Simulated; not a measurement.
Theory: DFT PBE, scalar-relativistic, plane waves, PAW. Settings: cutoff 420 eV, Γ-centred meshes spaced at most about 0.3 Å⁻¹, and about 0.25 Å⁻¹ or finer for metals (2π included), Gaussian smearing. No spin polarisation in the final relaxations.

All energies are static (0 K, no zero-point motion).

Two relaxed structures of B:

1.

Space group Cmmm (No. 65). a = 2.291 Å, b = 6.529 Å, c = 2.885 Å, α = 90.00°, β = 90.00°, γ = 90.00°
```tsv
atom	site	symmetry	x	y	z
B	4i	m2m	0.5000	0.6415	0.0000
B	2d	mmm	0.0000	0.0000	0.5000
```

2.

Space group P4/mmm (No. 123). a = 4.200 Å, b = 4.200 Å, c = 1.918 Å, α = 90.00°, β = 90.00°, γ = 90.00°
```csv
atom,site,symmetry,x,y,z
B,4n,m2m.,0.2032,0.5000,0.0000
```

Question: Which form is favoured at zero pressure, and by what margin per atom?

Answer: Cell 1 is lower, by 292 meV/atom. Cell 1 has space group Cmmm (No. 65), 7.2 Å³/atom and no gap on its mesh; cell 2 has space group P4/mmm (No. 123), 8.5 Å³/atom and no gap. Counting all near atoms (those within 1.25 times the shortest such distance or 1.15 times the sum of covalent radii; a slash parts the counts of unlike sites), cell 1 has B 4/5 and cell 2 has B 5. The denser one is the lower, and pressure would at first widen the difference. Both come from invented guesses. A third cell relaxed alike, in P6_122, lies 94 meV/atom below the lower of the two. The part of the Crystallography Open Database at hand lists B in space groups No. 58, 134, 166; no cell shown has one of them.

Cells relaxed within their symmetry can be saddle points.

Time and hardware: 3 of the runs behind this (PBE cell relaxation; inputs of 3 to 6 atoms) took 33 to 96 s of wall time each, on one thread of Arm Neoverse V2 or Intel Xeon Platinum 8488C (Sapphire Rapids). Launch command: `dft run input.yaml --threads 1 --pin off --max-ram 2560MiB --backend cpu --events-out ev --progress --plain --runs-dir out`. The hosts were shared with other jobs. The program was a development build.
